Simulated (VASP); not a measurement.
Input of a VASP 6.6.1 run:

File INCAR:

```
PREC = Accurate
ENCUT = 520
EDIFF = 1E-6
ISMEAR = 0
SIGMA = 0.02
LREAL = F
LASPH = T
NELM = 100
ALGO = Normal
ISIF = 2
LWAVE = F
LCHARG = F
GGA = PE
NBANDS = 18
```

The input KPOINTS:

```
Automatic mesh
0
Gamma
  6 6 4
```

POSCAR

```
LiBr
1.0
    3.8623224056     -0.0000000030      0.0000000000
   -1.9311612002      3.3448693223      0.0000000000
    0.0000000000      0.0000000000      6.4596160719
Li Br
2 2
Direct
    0.0000000000      0.0000000000      0.0000000000
    0.0000000000      0.0000000000      0.5000000000
    0.3333333333      0.6666666667      0.7500000000
    0.6666666667      0.3333333333      0.2500000000
```

Potentials or basis: VASP PAW PBE potentials, release 64 (Li_sv, Br).

Command:

```console
$ cat potpaw_PBE.64/Li_sv/POTCAR potpaw_PBE.64/Br/POTCAR > POTCAR
$ mpirun -np 1 vasp_std > vasp.out
```

Question: Estimate the band gap on the k mesh.

Answer: 4.90 eV, direct.

 A hybrid or GW would open this gap; PBE tends to underestimate it.

Cost: the PBE single point behind this (4 atoms in its input) needed 23 s (wall time) on one MPI rank of Intel Xeon Platinum 8488C (Sapphire Rapids). The host was shared, so the time is rough.
